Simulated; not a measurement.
# BaBr₂ (MoSi2-type structure)

Method: PBE, scalar-relativistic; no spin polarisation; PAW, 420 eV, 12×12×12 k-mesh, Gaussian smearing of 0.05 eV; PAW files: the program's generated set soft_2.

```
Ba Br
1.0
    -2.13777    2.13777    5.45588
     2.13777   -2.13777    5.45588
     2.13777    2.13777   -5.45588
Ba Br
1 2
Direct
  0.00000 0.00000 0.00000
  0.34672 0.34672 0.00000
  0.65328 0.65328 0.00000
```

This is a trial structure; measured cells of the compound in the Crystallography Open Database are in space group Pnma.

At this volume the pressure is -0.01 GPa.

The cell has space group I4/mmm (read at 0.01 Å). In it the stress is 0.00, 0.00, -0.01, 0.00, 0.00, 0.00 GPa and the largest force component 0.002 eV/Å. Each change below starts from this cell, without further relaxation. Stress is in GPa, positive in compression, in the order xx, yy, zz, yz, xz, xy; energies are counted from the cell above.

Problem. One atom was moved along a Cartesian axis, and these forces appeared. Which atom, and about how far?
```
atom  Fx (eV/Å)     Fy      Fz
 Ba1      0.000  0.000   0.039
 Br2      0.000  0.000   0.235
 Br3      0.000  0.000  -0.274
```

Solution. Atom 3 (Br) is moved by 0.08 Å along z; the energy changes by 11.2 meV per cell.

Problem. What happens when atom 1 (Ba) is moved by 0.02 Å along z?

Solution. The energy changes by 0.2 meV per cell, and the force on it along the shift is -0.0209 eV/Å (−F/u = 1.05 eV/Å²). Stress: 0.00, 0.00, -0.01, 0.00, 0.00, 0.00.
```tsv
atom	Fx (eV/Å)	Fy	Fz
Ba1	0.000	0.000	-0.021
Br2	0.000	0.000	0.012
Br3	0.000	0.000	0.009
```

Problem. What stress follows from an engineering strain of -2 % in yz, atoms carried along?

Solution. 0.02, 0.01, 0.00, 0.17, 0.00, 0.00 GPa; the energy changes by 1.1 meV per cell.
```
atom  Fx (eV/Å)      Fy      Fz
 Ba1      0.000   0.000   0.000
 Br2      0.000   0.021   0.002
 Br3      0.000  -0.021  -0.002
```
The change of the stress over the strain gives a clamped-atom stiffness of about 8.5 GPa for this component.
In a harmonic crystal the energy would rise by V(½Cε² − σ₀ε), with σ₀ the stress of the unstrained cell, = 1.1 meV, which matches.

Problem. What stress follows from an engineering strain of 2 % in yy, atoms carried along?

Solution. -0.21, -1.01, -0.41, 0.00, 0.00, 0.00 GPa; the energy changes by 6.4 meV per cell. The gap on the mesh goes from 2.45 eV to 2.47 eV.
The change of the stress over the strain gives a clamped-atom stiffness of about 51 GPa for this component, a secant value that lies under the elastic constant in tension and over it in compression, by several per cent for each per cent of strain.
In a harmonic crystal the energy would rise by V(½Cε² − σ₀ε), with σ₀ the stress of the unstrained cell, = 6.3 meV, which matches.

Problem. All atoms and the cell are disturbed at random:
```
CELL_PARAMETERS angstrom
-2.13599 2.17048 5.47189
2.12148 -2.05744 5.42191
2.19729 2.11874 -5.42760
ATOMIC_POSITIONS crystal
Ba 0.98943 0.00508 0.98372
Br 0.33951 0.33884 0.99392
Br 0.67106 0.65608 0.02237
```
Give the energy change, the stress and the forces.

Solution. 21.5 meV per cell; stress -0.23, 0.02, -0.51, -0.08, 0.16, -0.38 GPa. The gap on the mesh goes from 2.45 eV to 2.53 eV.
| atom | Fx (eV/Å) | Fy | Fz |
| --- | --- | --- | --- |
| Ba1 | -0.027 | 0.126 | -0.117 |
| Br2 | 0.026 | 0.011 | 0.159 |
| Br3 | 0.002 | -0.137 | -0.042 |

Problem. All atoms and the cell are disturbed at random:
```
CELL_PARAMETERS angstrom
-2.14327 2.15190 5.47524
2.16299 -2.24476 5.51935
2.10124 2.20273 -5.51163
ATOMIC_POSITIONS crystal
Ba 0.00149 0.03021 0.01111
Br 0.33625 0.34860 0.99367
Br 0.66226 0.62118 0.99523
```
Give the energy change, the stress and the forces.

Solution. 58.6 meV per cell; stress 0.26, -0.56, 0.72, 0.24, 0.02, 0.03 GPa. The gap on the mesh goes from 2.45 eV to 2.39 eV.
```tsv
atom	Fx (eV/Å)	Fy	Fz
Ba1	-0.172	0.065	-0.208
Br2	-0.037	0.093	-0.149
Br3	0.209	-0.158	0.357
```

Kohn–Sham gaps of semilocal functionals lie under measured ones, often by a third or more. Spin–orbit coupling, which matters for such heavy elements, is left out.

Run times: 7 timed runs behind this (PBE single point; inputs of 3 atoms) took 14 to 74 s of wall time each (median 24 s), on 2 threads of Arm Neoverse V2. Launch command: `dft run input.yaml --threads 2 --pin off --max-ram 2662MiB --backend cpu --events-out ev --progress --plain --runs-dir out`. The hosts were shared with other jobs. The program was a development build.
